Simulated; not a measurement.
Input, command and steps of a relaxation.

```yaml
crystal:
  lattice:
    - [4.7923040173, 0.0, 0.0]
    - [-2.3961520086, 4.1502570217, 0.0]
    - [0.0, 0.0, 3.7833982887]
  atoms:
    - { symbol: Tl, position: [0.0, 0.0, 0.0] }
    - { symbol: In, position: [0.3333333333, 0.6666666667, 0.5] }
    - { symbol: In, position: [0.6666666667, 0.3333333333, 0.5] }
basis:
  ecutwfc: 420
kpoints:
  mp_grid: { grid: [6, 6, 4] }
hamiltonian:
  xc: pbe
scf:
  occupations: { method: gaussian, width: 0.1 }
  lower_state_search: "off"
output:
  forces: true
  stress: true
  eigenvalues: true
relax:
  adjacent_minimum: "off"
  f_tol: 0.04
  max_steps: 70
  cell: { stress_tol: 0.4 }
```

```bash
dft run input.yaml --threads 1 --pin off --max-ram 2560MiB --backend cpu --events-out ev --progress --plain --runs-dir out
```

Method: DFT PBE, scalar-relativistic, plane waves, PAW.

Of 11 frames 10 are shown, positions in Å and forces in eV/Å; the SCF threshold varies from step to step. Steps run on the plane waves of an earlier cell, with a Pulay correction in the pressure. The basis is chosen afresh for the last frame, the zero of the energies, and at times for earlier ones too; energy and pressure step there, also at an unchanged geometry. Here that happened at step 8 (-10 meV/atom, 0.7 GPa); the frames before carry an error of that size.

```xyz
3
Lattice="4.7923 0.0000 0.0000 -2.3962 4.1503 0.0000 0.0000 0.0000 3.7834" Properties=species:S:1:pos:R:3:forces:R:3 pbc="T T T" step=1 free_energy_over_end_meV_per_atom=214.05 pressure_GPa=10.01
Tl    0.0000    0.0000    0.0000    0.0000    0.0000    0.0000
In    0.0000    2.7668    1.8917    0.0000    0.0000    0.0000
In    2.3962    1.3834    1.8917    0.0000    0.0000    0.0000
3
Lattice="5.0274 0.0000 0.0000 -2.5137 4.3538 0.0000 0.0000 0.0000 3.8457" Properties=species:S:1:pos:R:3:forces:R:3 pbc="T T T" step=2 free_energy_over_end_meV_per_atom=81.88 pressure_GPa=2.96
Tl    0.0000    0.0000    0.0000    0.0000    0.0000    0.0000
In    0.0000    2.9026    1.9228    0.0000    0.0000    0.0000
In    2.5137    1.4513    1.9228    0.0000    0.0000    0.0000
3
Lattice="5.1691 0.0000 0.0000 -2.5846 4.4766 0.0000 0.0000 0.0000 3.8032" Properties=species:S:1:pos:R:3:forces:R:3 pbc="T T T" step=3 free_energy_over_end_meV_per_atom=57.61 pressure_GPa=0.77
Tl    0.0000    0.0000    0.0000    0.0000    0.0000    0.0000
In    0.0000    2.9844    1.9016    0.0000    0.0000    0.0000
In    2.5846    1.4922    1.9016    0.0000    0.0000    0.0000
3
Lattice="5.2533 0.0000 0.0000 -2.6267 4.5495 0.0000 0.0000 0.0000 3.7456" Properties=species:S:1:pos:R:3:forces:R:3 pbc="T T T" step=4 free_energy_over_end_meV_per_atom=50.91 pressure_GPa=0.06
Tl    0.0000    0.0000    0.0000    0.0000    0.0000    0.0000
In    0.0000    3.0330    1.8728    0.0000    0.0000    0.0000
In    2.6267    1.5165    1.8728    0.0000    0.0000    0.0000
3
Lattice="5.4024 0.0000 0.0000 -2.7012 4.6786 0.0000 0.0000 0.0000 3.5609" Properties=species:S:1:pos:R:3:forces:R:3 pbc="T T T" step=5 free_energy_over_end_meV_per_atom=39.73 pressure_GPa=-0.49
Tl    0.0000    0.0000    0.0000    0.0000    0.0000    0.0000
In    0.0000    3.1191    1.7804    0.0000    0.0000    0.0000
In    2.7012    1.5595    1.7804    0.0000    0.0000    0.0000
3
Lattice="5.5922 0.0000 0.0000 -2.7961 4.8430 0.0000 0.0000 0.0000 3.1927" Properties=species:S:1:pos:R:3:forces:R:3 pbc="T T T" step=7 free_energy_over_end_meV_per_atom=12.71 pressure_GPa=-0.09
Tl    0.0000    0.0000    0.0000    0.0000    0.0000    0.0000
In    0.0000    3.2286    1.5963    0.0000    0.0000    0.0000
In    2.7961    1.6143    1.5963    0.0000    0.0000    0.0000
3
Lattice="5.5922 0.0000 0.0000 -2.7961 4.8430 0.0000 0.0000 0.0000 3.1927" Properties=species:S:1:pos:R:3:forces:R:3 pbc="T T T" step=8 free_energy_over_end_meV_per_atom=2.59 pressure_GPa=0.63
Tl    0.0000    0.0000    0.0000    0.0000    0.0000    0.0000
In    0.0000    3.2286    1.5963    0.0000    0.0000    0.0000
In    2.7961    1.6143    1.5963    0.0000    0.0000    0.0000
3
Lattice="5.6657 0.0000 0.0000 -2.8328 4.9066 0.0000 0.0000 0.0000 3.1433" Properties=species:S:1:pos:R:3:forces:R:3 pbc="T T T" step=9 free_energy_over_end_meV_per_atom=0.77 pressure_GPa=0.43
Tl    0.0000    0.0000    0.0000    0.0000    0.0000    0.0000
In    0.0000    3.2711    1.5717    0.0000    0.0000    0.0000
In    2.8328    1.6355    1.5717    0.0000    0.0000    0.0000
3
Lattice="5.6777 0.0000 0.0000 -2.8388 4.9170 0.0000 0.0000 0.0000 3.1834" Properties=species:S:1:pos:R:3:forces:R:3 pbc="T T T" step=10 free_energy_over_end_meV_per_atom=0.20 pressure_GPa=-0.17
Tl    0.0000    0.0000    0.0000    0.0000    0.0000    0.0000
In    0.0000    3.2780    1.5917    0.0000    0.0000    0.0000
In    2.8388    1.6390    1.5917    0.0000    0.0000    0.0000
3
Lattice="5.6777 0.0000 0.0000 -2.8388 4.9170 0.0000 0.0000 0.0000 3.1834" Properties=species:S:1:pos:R:3:forces:R:3 pbc="T T T" step=11 free_energy_over_end_meV_per_atom=0.00 pressure_GPa=-0.17
Tl    0.0000    0.0000    0.0000    0.0000    0.0000    0.0000
In    0.0000    3.2780    1.5917    0.0000    0.0000    0.0000
In    2.8388    1.6390    1.5917    0.0000    0.0000    0.0000
```

The start puts this composition into another compound's structure type, which needn't suit it. At the end the space group is P6/mmm (tolerance 0.05 Å).

It took 14 s on 1 thread of Intel(R) Xeon(R) 6975P-C (Granite Rapids), on a shared host, peak memory 0.4 GiB.

The k mesh is coarse. Spin–orbit coupling is left out, which can shift energies with elements as heavy as these.